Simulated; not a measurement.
Sr2B3 polymorphs, one row open

All numbers below come from DFT PBE, scalar-relativistic, plane waves, PAW. All cells share a 420 eV cutoff and Γ-centred k meshes spaced at most about 0.3 Å⁻¹ (about 0.25 or finer for metals, 2π included). No spin polarisation.

Temperature and zero-point effects are left out. Rows are sorted by volume; energies count from the lowest form computed. Coordination counts B atoms around Sr (those within 1.25 times the shortest such distance or 1.15 times the sum of covalent radii; a plus sign parts nearer from farther groups; a slash parts the counts of unlike sites). The table shows 6 of 9 forms computed.

```csv
row,form,source,atoms,coordination,V (Å³/atom),gap on mesh (eV),ΔE (meV/atom)
1,P-3m1,invented,5,Sr 4+3,18.4,0,645
2,P-4m2,invented,5,Sr 7,18.7,0,0
3,C2/m,invented,5,Sr 9,19.5,0,193
4,P-6m2,invented,5,Sr 2+6/9,21.6,0,702
5,R32,invented,5,Sr 6,23.9,0,133
6,I4/mmm,invented,5,Sr 4+4,26.2,0,?
```

The cell of row 6:

```
CELL_PARAMETERS angstrom
-2.74431 2.74431 4.34643
2.74431 -2.74431 4.34643
2.74431 2.74431 -4.34643
ATOMIC_POSITIONS crystal
Sr 0.75000 0.25000 0.50000
Sr 0.25000 0.75000 0.50000
B 0.31955 0.31955 0.00000
B 0.68045 0.68045 0.00000
B 0.50000 0.50000 0.00000
```

Question: Estimate the missing energy, and say where the row ranks.

Answer: 256 meV/atom, which puts it above row 3 and below row 1. Counting B atoms around Sr, row 6 has Sr 4+4 and the lowest form (row 2) has Sr 7. Row 6 holds B–B units of three or more atoms (shortest 1.57 Å); the lowest form (row 2) holds B–B nets (shortest 1.76 Å).

An observed structure of this formula, if there is one, may be missing.

Cells relaxed within their symmetry can be saddle points. Some structure types and database cells were kept out of the candidates from the start, so a known form may be missing.
